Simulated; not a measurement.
Method: DFT PBE, scalar-relativistic, plane waves, PAW. Settings: cutoff 420 eV, Γ-centred meshes spaced at most about 0.3 Å⁻¹, and about 0.25 Å⁻¹ or finer for metals (2π included), Gaussian smearing. No spin polarisation.

Temperature and zero-point effects are left out.

Two relaxed structures of Nb2Si2O:

A.

```xyz
5
Lattice="3.2268 -1.6478 0.0000 3.2268 1.6478 0.0000 -0.2108 0.0000 6.7452" Properties=species:S:1:pos:R:3 pbc="T T T"
Nb    4.2211    0.0000    5.6901
Nb    2.0217    0.0000    1.0551
Si    4.1317    0.0000    2.7951
Si    2.1111    0.0000    3.9501
O     0.0000    0.0000    0.0000
```

B.

```xyz
5
Lattice="-1.6445 1.6445 6.7787 1.6445 -1.6445 6.7787 1.6445 1.6445 -6.7787" Properties=species:S:1:pos:R:3 pbc="T T T"
Nb    0.0000    0.0000    5.3951
Nb    0.0000    0.0000    8.1623
Si    0.0000    1.6445    3.3894
Si    1.6445    0.0000    3.3894
O     0.0000    0.0000    0.0000
```

**Question.** Which form is favoured at zero pressure, and by what margin per atom?

**Answer.** A is lower, by 0.33 eV/atom. A has space group C2/m (No. 12), 14.3 Å³/atom and no gap on its mesh; B has space group I4/mmm (No. 139), 14.7 Å³/atom and no gap. Counting Nb or Si atoms around O (for each partner element, those within 1.25 times its shortest distance or 1.15 times the sum of covalent radii, where it is the nearest in units of that sum or under 1.3), A has O 6 and B has O 8. A and B both hold Si–Si nets. In A, Nb has 3 O at 2.28–2.30 Å, 3 Si at 2.64–2.73 Å, 2 Nb at 2.80 Å and 1 Si at 2.90 Å; Si has 3 Si at 2.33–2.35 Å, 3 Nb at 2.64–2.73 Å and 1 Nb at 2.90 Å; around O lie 6 Nb at 2.28–2.30 Å. In B, Nb is surrounded by 4 Si at 2.59 Å, 4 O at 2.71 Å, 1 Nb at 2.77 Å and 4 Nb at 3.29 Å; Si is surrounded by 4 Si at 2.33 Å and 4 Nb at 2.59 Å; O is surrounded by 8 Nb at 2.71 Å. Origin: A, invented, then shaken at random and relaxed again; B, invented.

A magnetic state wasn't ruled out in cells without spin, among them C2/m, I4/mmm. Cells relaxed within their symmetry can be saddle points.
